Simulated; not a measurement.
Below is a relaxed structure of Si₄B. The cell was found from a proposed guess, not taken from experiment.

The calculation used DFT PBE, scalar-relativistic, plane waves, PAW. Cutoff 420 eV, Γ-centred mesh, Gaussian smearing, no spin polarisation.

```yaml
crystal:
  lattice:
    - [1.82060, 1.05112, 15.21977]
    - [-1.82060, 1.05112, 15.21977]
    - [0.00000, -2.10225, 15.21977]
  atoms:
    - { symbol: Si, position: [0.36545, 0.36545, 0.36545] }
    - { symbol: Si, position: [0.41750, 0.41750, 0.41750] }
    - { symbol: Si, position: [0.82323, 0.82323, 0.82323] }
    - { symbol: Si, position: [0.77173, 0.77173, 0.77173] }
    - { symbol: Si, position: [0.17677, 0.17677, 0.17677] }
    - { symbol: Si, position: [0.22827, 0.22827, 0.22827] }
    - { symbol: Si, position: [0.63455, 0.63455, 0.63455] }
    - { symbol: Si, position: [0.58250, 0.58250, 0.58250] }
    - { symbol: B, position: [0.01846, 0.01846, 0.01846] }
    - { symbol: B, position: [0.98154, 0.98154, 0.98154] }
```

The zero of energy is the elements' standard structures at the same level; no fitted shifts are applied.

**Question.** Find its symmetry and describe it.

**Answer.** R-3m (No. 166), with Si and B ordered on diamond sites. Conventional cell: a = 3.641 Å, c = 45.659 Å. Si on its first site is surrounded by 3 B at 2.19 Å and 1 Si at 2.38 Å; Si on its second site is surrounded by 4 Si at 2.31–2.38 Å; Si on its third site has 4 Si at 2.30–2.35 Å; B is surrounded by 1 B at 1.69 Å and 3 Si at 2.19 Å; 1 more site not described.

**Question.** What is its formation energy per atom?

**Answer.** +0.26 eV/atom. The separate elements lie lower, so it is unstable against them.

**Question.** Is it a metal?

**Answer.** Yes, bands cross the Fermi level on the 12×12×12 mesh.

The last run used a 12×12×12 mesh for its 10-atom cell and Gaussian smearing of 0.10 eV. Symmetry constrained the relaxation, so the result can be a saddle point. Another cell of the same search, in I4_1/a, lies 126 meV/atom lower, so this cell isn't the stable form at this level.

Cost: 3 of the runs behind this (PBE cell relaxation; inputs of 10 atoms) needed 21 s to 2.2 min of wall time each, on one thread of Intel Xeon 6975P-C (Granite Rapids). Launch command: `dft run input.yaml --threads 1 --pin off --max-ram 2560MiB --backend cpu --events-out ev --progress --plain --runs-dir out`. The hosts were shared, so the times are rough. The program was a development build.
